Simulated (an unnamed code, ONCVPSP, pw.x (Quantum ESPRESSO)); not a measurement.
## Equation-of-state test of one ONCV potential (Si)

silicon (Si), optimised norm-conserving Vanderbilt (ONCV), made with ONCVPSP 4.0.1.1 (patched build) (PBEsol, scalar-relativistic). Core [Ne], reference 3s2 3p1 (charge +1). Waves: 3s: rc 1.50 bohr, ncon 4, nbas 7, qcut 4.4 1/bohr, 2 projectors, debl 1.2 Ha; 3p: rc 2.30 bohr, ncon 4, nbas 8, qcut 4.3 1/bohr, 2 projectors, debl 2.5 Ha; d scattering state at 0.04 Ha: rc 1.50 bohr, ncon 3, nbas 6, qcut 6 1/bohr, local. Local part: the d channel. Core correction: polynomial model core, fcfact 0.5.

Crystal test: diamond Si in pw.x 7.5, no spin, 9³ k-points, Fermi–Dirac smearing 0.01 Ry, cutoffs 65/260 Ry. The reference is all-electron LAPW (unnamed code) with the same functional, mesh and smearing; V0 and B0 come from Birch–Murnaghan fits to the pressures at five volumes. Errors are pseudo minus all-electron; Δ is the rms difference of the E(V) curves that follow from these fits, minima aligned, over ±6 % about the mean V0. Mesh and smearing are coarse, so the numbers serve the comparison and aren't converged zero-temperature values; the lattice is a test structure that the element need not adopt.

```csv
V (Å³/atom),P all-electron (GPa),P pseudo (GPa)
19.005,5.52,5.26
19.505,2.66,2.43
20.005,0.14,-0.06
20.505,-2.06,-2.24
21.005,-4.00,-4.15
```

All-electron: a0 = 5.432 Å (V0 = 20.04 Å³/atom), B0 = 93.4 GPa.

Pseudopotential: mean pressure error (GPa): -0.21; a0 (Å): 5.428; a0 error (%): -0.07; B0 error (%): -0.1; Δ (meV/atom): 0.9.

Task: At the middle volume, how do free energy and pressure move when the wave cutoff is lowered (ecutrho kept at four times it)?

Result:

| cutoff (Ry) | shift of F (meV/atom) | shift of P (GPa) |
| --- | --- | --- |
| 29 | +6.2 | -0.04 |
| 39 | +1.8 | +0.00 |
| 52 | +0.9 | -0.02 |

The run at the middle volume (35 k-points, 7 iterations) took about 21 s on one core of a shared host (Neoverse-N1, 64 threads, 124 GiB, load 58).
